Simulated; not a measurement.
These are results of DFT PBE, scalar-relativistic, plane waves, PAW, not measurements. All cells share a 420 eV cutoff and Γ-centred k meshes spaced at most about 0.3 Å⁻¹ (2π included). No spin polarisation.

All energies are static (0 K, no zero-point motion).

Two forms of Al₃BP₄ were relaxed alike.

1.

```
Al B P
1.0
     3.68888    0.00000    0.00000
     0.00000    3.68888    0.00000
     0.00000    0.00000   10.83972
Al B P
3 1 4
Cartesian
  0.0000 0.0000 0.0000
  1.8444 1.8444 2.8856
  1.8444 1.8444 7.9541
  0.0000 0.0000 5.4199
  1.8444 0.0000 1.4442
  0.0000 1.8444 4.3507
  1.8444 0.0000 6.4891
  0.0000 1.8444 9.3955
```

2.

```
Al B P
1.0
     5.27665    0.00000    0.00000
     0.00000    5.27665    0.00000
     0.00000    0.00000    5.27665
Al B P
3 1 4
Direct
  0.00000 0.00000 0.50000
  0.00000 0.50000 0.00000
  0.50000 0.00000 0.00000
  0.50000 0.50000 0.50000
  0.27409 0.27409 0.27409
  0.27409 0.72591 0.72591
  0.72591 0.27409 0.72591
  0.72591 0.72591 0.27409
```

**Question.** Which form is favoured at zero pressure, and by what margin per atom?

**Answer.** Cell 2 is lower, by 23 meV/atom. Cell 1 has Al and B ordered on zinc blende sites, space group P-4m2 (No. 115), 18.4 Å³/atom and a gap of 0.97 eV on its mesh; cell 2 has Al and B ordered on zinc blende sites, space group P-43m (No. 215), 18.4 Å³/atom and a gap of 1.04 eV. Counting P atoms around Al and B (those within 1.25 times the shortest such distance or 1.15 times the sum of covalent radii), cell 1 and cell 2 both have Al 4, B 4. Both come from invented guesses. The lowest form computed isn't among them: it has Al and B ordered on zinc blende sites, space group I-42m (No. 121), 18.3 Å³/atom and lies 47 meV/atom below the best shown.

Kohn–Sham gaps at this level usually fall short of measured ones. Cells relaxed within their symmetry can be saddle points. Some types were kept out of the candidates beforehand, so the set may lack a known form.
